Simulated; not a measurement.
# Relaxing Sr2Si

The calculation used an electronic-structure code, DFT PBE, scalar-relativistic, plane waves, PAW. Cutoff 420 eV, Γ-centred k mesh, Gaussian smearing, no spin polarisation in the final step.

A relaxed cell is given with its space group left out.

```yaml
crystal:
  lattice:
    - [-1.90478, 1.90478, 15.46085]
    - [1.90478, -1.90478, 15.46085]
    - [1.90478, 1.90478, -15.46085]
  atoms:
    - { symbol: Sr, position: [0.44122, 0.44122, 0.00000] }
    - { symbol: Sr, position: [0.19122, 0.69122, 0.50000] }
    - { symbol: Sr, position: [0.30878, 0.80878, 0.50000] }
    - { symbol: Sr, position: [0.55878, 0.55878, 0.00000] }
    - { symbol: Si, position: [0.00000, 0.00000, 0.00000] }
    - { symbol: Si, position: [0.75000, 0.25000, 0.50000] }
```

Formation energies are uncorrected and refer to the elements' standard structures at the same level.

Question: What space group does it have?

Answer: I4_1/amd (No. 141). Conventional cell: a = 3.810 Å, c = 30.922 Å. Sr has 4 Si at 3.25 Å and 5 Sr at 3.63–3.81 Å; around Si lie 8 Sr at 3.25 Å and 4 Si at 3.81 Å.

Question: What is its formation energy per atom?

Answer: -0.14 eV/atom.

Question: Is it a metal?

Answer: Yes, bands cross the Fermi level on the 14×14×14 mesh.

The final run used a 14×14×14 mesh on its 6-atom cell and 0.10 eV smearing. The k mesh leaves about 4 meV/atom of noise in metals. The cell came from a trial start, so Sr2Si may not exist in this structure.

Cost: 3 runs of about 33 core-minutes in all, on Arm Neoverse V1 (shared hosts).